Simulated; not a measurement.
This is a single-point calculation with a plane-wave code on a free-standing 2H monolayer of WTe₂; the level of theory is r2SCAN+SOC. The cell was relaxed with r2SCAN and then strained (in-plane biaxial +3.0 %), with the atoms relaxed again with r2SCAN; k points keep the names of the unstrained zone.

```yaml
crystal:
  lattice:
    - [3.667185505, 0.0, 0.0]
    - [-1.8335927525, 3.1758758077, 0.0]
    - [0.0, 0.0, 31.6987057624]
  atoms:
    - { symbol: W, position: [0.3333333333, 0.6666666667, 0.2839232639] }
    - { symbol: Te, position: [0.6666666667, 0.3333333333, 0.3392632018] }
    - { symbol: Te, position: [0.6666666667, 0.3333333333, 0.228583326] }
  periodic: [true, true, false]
kpoints:
  mp_grid: { grid: [12, 12, 1] }
  band_path:
    path: [[0.0, 0.0, 0.0], [0.5, 0.0, 0.0], [0.3333333333, 0.3333333333, 0.0]]
    npoints: 1
hamiltonian:
  xc: r2scan
scf:
  occupations: { method: fermi_dirac, width: 0.02 }
  n_extra_bands: 8
magnetization:
  noncollinear: true
  spin_orbit: true
output:
  forces: true
  stress: true
  eigenvalues: true
  write_density: true
  write_potential: true
  elf: true
  volumetric_format: npy
```

Some lines of the output have been replaced by numbered gaps.
```
scf.n_extra_bands = 8 over 46 filled bands (N_el = 46.0): the run solves 54 bands
Pseudopotential: W, paw_fr, valence charge 14, recommended cutoff 500 eV (meta_gga)
Pseudopotential: Te, paw_fr, valence charge 16, recommended cutoff 500 eV (meta_gga)
Functional definition: r2SCAN
Crystal: 3 atoms, lattice volume = 369.180 Å³
Basis set: ecut = 500 eV, 9463 PW (Γ)
Symmetry: 12 space group operations + 12 with time reversal
Magnetic group: BNS 187.210 (UNI 1440)
k-points: 19 of 144 (time reversal used)
SCF 1 converged in 9 iterations: F = -24340.027894 eV  dr2 = 2.45e-9
WARN: The output density's exchange-correlation potential varies sharply where the density is thin. Do not read a vacuum level from v_tot or v_xc, or from such a field of the output density. […]
Free energy (F): -24340.027894 eV
[1]
--- Forces (eV/Å), atoms counted from 1 ---
[2]
--- 2D stress c σ (N/m, compression-positive) ---
[3]
--- Band table (eV; the first three rows and the last of 19) ---
[4]
```

The rows of the band table are 0: (0, 0, 0) = Γ, 1: (0, 0.083, 0), 2: (0, 1/6, 0), 18: (1/3, 1/3, 0) = K.

**Question.** What stood in the gaps? They hold the forces, the Fermi energy and the band table, the stress.

**Answer.**
```
[1]
Fermi energy:    -4.422112 eV
[2]
  atom   1  W       0.00000      0.00000      0.00000
  atom   2  Te      0.00000      0.00000      0.00634
  atom   3  Te      0.00000      0.00000    -0.00634
[3]
       -2.957436       0.000000       0.000000
        0.000000      -2.957436       0.000000
        0.000000       0.000000       0.000000
  P = ½ c Tr σ = -2.9574 N/m
[4]
  k-point 0: bands = […, -6.5155, -6.5155, -6.4868, -6.4868, -5.9460, -5.9460, -5.0560, -5.0560, -2.3828, -2.3828, -1.8922, -1.8922, -1.7882, -1.7882, …]
  k-point 1: bands = […, -6.8579, -6.8579, -6.4068, -6.4068, -5.9379, -5.9379, -5.1060, -5.1060, -2.4611, -2.4611, -2.1912, -2.1912, -1.9011, -1.9011, …]
  k-point 2: bands = […, -6.9457, -6.9457, -6.6748, -6.6748, -5.9728, -5.9728, -5.3057, -5.3057, -2.7949, -2.7949, -2.6004, -2.6004, -2.3053, -2.3053, …]
  k-point 18: bands = […, -8.5243, -8.3555, -8.1894, -7.8447, -6.8197, -6.7404, -5.2080, -4.6814, -4.1593, -4.1263, -2.5615, -2.4458, -2.2417, -1.9321, …]
```
The trailing digits, and the zero of the energies, depend on the potentials and thresholds.

The r2SCAN+SOC gap is direct at K: 0.52 eV. The gap is the least over the mesh and the extra points. At this geometry r2SCAN+SOC finds -2.96 N/m, compression counted positive: its own equilibrium area is smaller.

Wall time 7.3 s on 1 × NVIDIA H100 80GB HBM3 with 2 threads of AMD EPYC 7R13 Processor (Zen 3), on a shared host, load about 2.4 per core; peak host memory 2.2 GiB.

Non-magnetic throughout; all numbers are computed.
